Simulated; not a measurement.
Computed with an electronic-structure code (plane waves, PAW, 420 eV cutoff): PBEsol, scalar-relativistic, no spin polarisation, Γ-centred 8×8×8 mesh, 0.05 eV Gaussian smearing. The datasets are the program's generated set soft_2.

A compound XTe2 has these computed properties.

| Property | Result |
| --- | --- |
| Space group | Fm-3m (No. 225) |
| Conventional cell | a = 7.537 Å, b = 7.537 Å, c = 7.537 Å, α = 90.00°, β = 90.00°, γ = 90.00° |
| Volume | 35.67 Å³/atom |
| Band gap | zero (metallic) |
| Density of states at the Fermi level | 1.3 states/(eV·atom) |
| f electrons (orthogonalised atomic orbitals) | X 0.25 |
| Formation energy from the elements (0 K, uncorrected) | -1.10 eV/atom |
| Bulk modulus (Birch–Murnaghan) | 46 GPa |
| Pressure derivative B0′ | 4.1 |

Sites: X on 4a, Te on 8c.

Q: Which element is X?
A. La
B. Ba
C. Ce
D. Cs

A: A. X is La, so the compound is LaTe2.

This is a trial structure; measured cells of the compound in the Crystallography Open Database are in space groups Pc, P4/nmm.

Spin–orbit coupling, which matters for such heavy elements, is left out. The cell is a metal with an odd number of electrons, and spin polarisation wasn't tried.

Cost: 5 of the runs behind this (PBEsol single point; inputs of 3 atoms) took 2.5 to 8.4 s of wall time each (median 2.6 s), on 4 threads (processor not recorded). The program was a development build.
